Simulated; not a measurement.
**B2SO2: clamped-ion elastic tensor**

Theory: DFT PBEsol, scalar-relativistic, plane waves, PAW. Settings: 420 eV plane-wave cutoff, Γ-centred 18×18×6 mesh, Fermi-Dirac smearing of 0.15 eV. No spin polarisation.

Equilibrium structure at this level:
```
B S O
1.0
     2.51142    0.00000    0.00000
    -1.25571    2.17496    0.00000
     0.00000    0.00000    8.29349
B S O
2 1 2
Direct
  0.66667 0.33333 0.77517
  0.33333 0.66667 0.22483
  0.00000 0.00000 0.00000
  0.33333 0.66667 0.70813
  0.66667 0.33333 0.29187
```

The cell was built by swapping an element in a database structure (itself possibly hypothetical) and relaxing; it need not be the stable form of this composition. In a metal, frequencies and elastic constants depend on the k mesh and the smearing, soft modes and shear constants most. The crystal is built of layers and no dispersion correction was added, so the binding between them is poorly described, and with it their spacing and whatever depends on it. A semilocal functional can close a gap that the real compound has.

Problem. Give the clamped-ion elastic constants (GPa, Voigt order xx yy zz yz xz xy, on the axes of the cell above).

Solution.
C11 = 342.4, C12 = 230.9, C13 = 90.9, C14 = 10.8, C22 = 342.4, C23 = 90.9, C24 = -10.8, C33 = 206.0, C44 = -62.5, C55 = -62.5, C56 = 10.8, C66 = 55.7 GPa; the others vanish.

Cost: the PBEsol elastic-constant run behind this (5 atoms in its input) took 1.9 min of wall time on one thread (processor not recorded). The program was a development build.
